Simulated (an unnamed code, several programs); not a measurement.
LuBi (zincblende), relaxed with PBE in the unnamed code (plane waves, PAW): it is cubic, F-43m (No. 216); a = 6.983 Å in the conventional setting, 42.57 Å³ an atom. Around Lu lie 4 Bi at 3.02 Å; around Bi lie 4 Lu at 3.02 Å. The cell was then scaled with its shape and fractional coordinates held. No spin polarisation and no zero-point or thermal motion; the cell was built from a prototype and may be hypothetical.

```tsv
V (Å³/atom)	E (meV/atom)
40.016	17.62
42.570	0.00
43.847	4.08
45.124	15.12
```

Task: Pass a cubic E = c₀ + c₁u + c₂u² + c₃u³, with u = V − 42.889 Å³, through these points.

Result: c₀ = 0.30, c₁ = +1.721, c₂ = 2.416, c₃ = -0.0980 (meV and Å³).

Task: Where is the minimum, and what bulk modulus follows?

Result: dE/du = 0 at u = -0.349, so V₀ = 42.54 Å³. B = V₀ d²E/dV² = 42.54 × (2c₂ + 6c₃u) = 42.54 × 5.037 = 214 meV/Å³, and 1 meV/Å³ is 0.16022 GPa: 34 GPa. A third-order Birch-Murnaghan fit to all five points gives 42.54 Å³ and 34 GPa.

Task: Predict the energy and the pressure at the withheld volume, 41.293 Å³.

Result: With u = -1.596: E ≈ 4.11 meV and P = −dE/dV ≈ +1.08 GPa. The run gives 4.07 meV and, from its stress, +1.07 GPa.

Cost: 5 of the runs behind this (PBE single point; inputs of 2 atoms) needed 2.4 to 2.5 s of wall time each (median 2.5 s), on 2 threads of Arm Neoverse V1. Launch command: `dft run input.yaml --threads 2 --pin off --max-ram 2764MiB --backend cpu --events-out ev --progress --plain --runs-dir out`. The hosts were shared, and the unnamed code was a development build.
